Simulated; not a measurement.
A trial cell of B, before relaxation:

```cif
data_structure
_symmetry_space_group_name_H-M 'P 1'
_symmetry_Int_Tables_number 1
_cell_length_a 5.0908
_cell_length_b 5.0908
_cell_length_c 3.0858
_cell_angle_alpha 90.000
_cell_angle_beta 90.000
_cell_angle_gamma 120.000
_cell_volume 69.26
loop_
_atom_site_label
_atom_site_type_symbol
_atom_site_fract_x
_atom_site_fract_y
_atom_site_fract_z
_atom_site_occupancy
B1 B 0.24613 0.98970 0.85276 1
B2 B 0.01030 0.25643 0.51942 1
B3 B 0.74357 0.75387 0.18609 1
B4 B 0.01030 0.75387 0.48058 1
B5 B 0.74357 0.98970 0.81391 1
B6 B 0.24613 0.25643 0.14724 1
B7 B 0.25207 0.74793 0.16667 1
B8 B 0.25207 0.50415 0.83333 1
B9 B 0.49585 0.74793 0.50000 1
```

Theory: DFT PBE, scalar-relativistic, plane waves, PAW. Cutoff 420 eV, Gaussian smearing, Γ-centred meshes. Cell and atoms relax first on a coarse mesh and then on a finer one. In between, the cell is made exact in the group found at 0.06 Å. In metals the finer mesh still leaves noise of several meV/atom or more. The steps can't lower the symmetry of their start. No spin polarisation.

A guess keeps its type if space group and coordination stay and the shape of the cell changes little (axis ratios within about 15 %, angles within 6°); the volume may change.

Question: Will the relaxed cell still be of the starting type?

Answer: It doesn't keep its type. The symmetry stays P3_212 (No. 153). The volume per atom grows by 35.4 %, from 7.7 to 10.4 Å³. The shortest distance goes from 1.58 Å (B–B) to 1.66 Å (B–B). The ratio c/a of the conventional cell changes by a factor of 0.93. Counting neighbours within 15 % of an atom's shortest distance, the start has B 3/4 and the end B 4. In detail, at the end B on a site of symmetry 1 has 4 B at 1.66–1.75 Å; B on a site of symmetry 2 is surrounded by 4 B at 1.67–1.74 Å.

```xyz
9
Lattice="5.7657 0.0000 0.0000 -2.8829 4.9933 0.0000 0.0000 0.0000 3.2579" Properties=species:S:1:pos:R:3 pbc="T T T"
B    -2.0489    4.2851    2.9762
B     0.1963    1.0763    1.8902
B     1.8526    4.6251    0.8042
B    -1.8526    4.6251    1.3677
B     2.0489    4.2851    2.4536
B    -0.1963    1.0763    0.2817
B    -0.6342    3.6950    0.5430
B     0.0000    2.5966    2.7149
B     0.6342    3.6950    1.6289
```

Energies count from the standard state of B at the same level.

Question: At what energy does it end?

Answer: +0.77 eV/atom. So it is a metastable form at best.

The last run used a 6×6×12 mesh (in the run's order of axes) for its 9-atom cell and Gaussian smearing of 0.10 eV. A structure relaxed within its symmetry needn't be a true minimum. Another cell of B relaxed alike, in Pna2_1, lies 0.40 eV/atom lower, so this cell isn't the stable form at this level.

In counts of neighbours, a slash parts the counts of unlike sites.

Wall-clock times, where recorded: PBE single point (9 atoms), 6 s; PBE cell relaxation (3 runs, 9 to 12 atoms), 1.9 to 6.9 min each. They ran on one thread of Arm Neoverse V1. Launch command: `dft run input.yaml --threads 1 --pin off --max-ram 2560MiB --backend cpu --events-out ev --progress --plain --runs-dir out`. Each time covers all that its run computed. The hosts were shared, so the times are rough. The program was a development build.
